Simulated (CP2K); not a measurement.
Runs of CP2K 2026.2 on CrN. The structure is cubic, space group Pm-3m (No. 221). The conventional cell has a = 2.509 Å, b = 2.509 Å, c = 2.509 Å, α = 90.00°, β = 90.00°, γ = 90.00°. Around Cr (site symmetry m-3m) lie 8 N at 2.17 Å. Around N (site symmetry m-3m) lie 8 Cr at 2.17 Å. The cell was built by a generator and needn't be a form met in nature.

```csv
level,gap on the mesh (eV),pressure (GPa),moment (μB)
PBEsol,none,(a),0.93
PW91,none,1.7,(c)
revPBE,none,5.8,0.97
PBE,none,1.7,0.95
BLYP,none,14.9,(b)
```

Alike in all rows: task atomic charges; potentials or basis GTH_POTENTIALS Cr GTH-PBE-q14; POTENTIAL_UZH N GTH-PBE-q5; TZVP-MOLOPT-SR-GTH, TZVP-MOLOPT-PBE-GTH basis; spin collinear, ferromagnetic start; cell as given; k mesh 11 × 11 × 11; smearing fermi-dirac 0.05 eV.

Problem. Fill in the values left out.

Solution. (a) -9.9; (b) 0.88; (c) 0.94.

Caveats: the basis of atomic orbitals isn't converged, which shifts pressures, moduli and gaps; a cell with one magnetic atom can't hold antiferromagnetic order, which such compounds often take; the potentials were made for another functional, which shifts forces and pressure (some runs).

A k mesh can miss the band edges.

A gap of «none» marks a metal or a gap under the smearing width.

Not every run made on this cell is shown here.

Time and hardware: 5 timed runs behind this (inputs of 2 atoms) needed 2.8 to 6 min of wall time each (median 4.2 min), on one thread of Arm Neoverse V1. Launch command: `OMP_NUM_THREADS=1 cp2k.psmp -i crn_charges.inp -o crn_charges.out`. The hosts were shared, so the times are rough.
